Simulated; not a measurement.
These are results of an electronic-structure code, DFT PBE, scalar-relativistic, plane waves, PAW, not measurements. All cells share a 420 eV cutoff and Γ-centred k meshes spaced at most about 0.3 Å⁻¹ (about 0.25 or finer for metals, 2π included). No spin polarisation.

Energies over the elements count from the elements' standard structures at the same level, with no fitted energy shifts.

All energies are static (0 K, no zero-point motion). The comparison covers the computed candidates alone. Spin–orbit coupling, which can matter for Ta, is left out.

A search for Zr2TaGe2 gave 4 distinct relaxed structures. Coordination counts Ge atoms around Ta and Zr (those within 1.25 times the shortest such distance or 1.15 times the sum of covalent radii, 1.27 where that leaves under three). Cells relaxed within their symmetry can be saddle points.

Task: Which structure of Zr2TaGe2 came out lowest?

Result: The one with space group P-3m1 (No. 164), reached from: CaZn2Sb2 type (P-3m1). It has a = 4.055 Å, c = 7.204 Å, 20.5 Å³/atom, no gap on the mesh. Around Zr lie 3 Ge at 2.64 Å, 3 Zr at 3.15 Å, 1 Ge at 3.33 Å and 3 Ta at 3.46 Å; Ta is surrounded by 6 Ge at 2.69 Å and 6 Zr at 3.46 Å; Ge has 3 Zr at 2.64 Å and 3 Ta at 2.69 Å. Its energy over the elements is −0.22 eV/atom. A negative formation energy is needed for stability but isn't enough: competing phases decide. An observed structure of this formula, if there is one, may be missing.

```
Zr Ta Ge
1.0
     4.05517    0.00000    0.00000
    -2.02758    3.51188    0.00000
     0.00000    0.00000    7.20364
Zr Ta Ge
2 1 2
Direct
  0.33333 0.66667 0.64594
  0.66667 0.33333 0.35406
  0.00000 0.00000 0.00000
  0.33333 0.66667 0.18388
  0.66667 0.33333 0.81612
```

Task: How much higher is the P-6m2 structure with 30.8 Å³/atom and coordination Zr 2, Ta 3 (reached from: random cell)?

Result: 1.39 eV/atom. It has no gap on its mesh.

Task: How much higher is the P6/mmm structure with 21.5 Å³/atom and coordination Zr 2, Ta 6 (reached from: random cell)?

Result: 0.86 eV/atom. It has no gap on its mesh.

Some candidate types were left out of the draw beforehand, so a known form may be missing.
